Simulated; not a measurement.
**What a change of settings does: PtS (zincblende type)**

First run: DFT, PBE, PAW with the program's default frozen-core files, scalar-relativistic.

Command: `dft run input.yaml --threads 1 --pin off --max-ram 2048MiB --backend cpu --events-out ev --progress --plain --runs-dir out` It took 5 s on 1 thread of Arm Neoverse V1 (shared host), peak memory 0.3 GiB.

```yaml
crystal:
  lattice:
    - [0.0, 2.1776802514, 2.1776802514]
    - [2.1776802514, 0.0, 2.1776802514]
    - [2.1776802514, 2.1776802514, 0.0]
  atoms:
    - { symbol: Pt, position: [0.0, 0.0, 0.0] }
    - { symbol: S, position: [0.25, 0.25, 0.25] }
kpoints:
  mp_grid: { grid: [12, 12, 12] }
  band_path:
    path:
      - [0.0, 0.0, 0.0]
      - [-0.5, -0.5, 0.0]
      - [-0.375, -0.375, 0.25]
      - [-0.375, 0.0, 0.375]
      - [0.0, 0.0, 0.0]
      - [0.0, 0.0, 0.5]
      - [-0.5, -0.25, 0.25]
      - [-0.5, -0.5, 0.0]
    npoints: 8
scf:
  occupations: { method: fermi_dirac, width: 0.08 }
hamiltonian:
  xc: pbe
  pseudopotentials: { kind: paw }
output:
  forces: true
  stress: true
  eigenvalues: true
  populations: true
  dos: { projected: true, de: 0.2, e_range: [-14, 8] }
```

The cell comes from a relaxation on PAW files under the same functional, begun from a prototype that needn't be the stable phase.

This run: volume at 0.52 of the series' base cell.

It converges in 7 SCF iterations at a pressure of 367.8 GPa, cutoff 420 eV.

The input is then changed:

```diff
 scf:
-  occupations: { method: fermi_dirac, width: 0.08 }
+  occupations: { method: fermi_dirac, width: 0.2 }
 hamiltonian:
   pseudopotentials: { kind: paw }
+  hubbard: { sites: [{ species: Pt, l: d, u_eff: 5.0 }], double_counting: fll }
 output:
   populations: true
-  dos: { projected: true, de: 0.2, e_range: [-14, 8] }
```

What does the second run give?

It converges in 7 SCF iterations at a pressure of 368.1 GPa, cutoff 420 eV. More than one line changes, and not each need have an effect. Some of the changed settings are coarser than converged work would use.
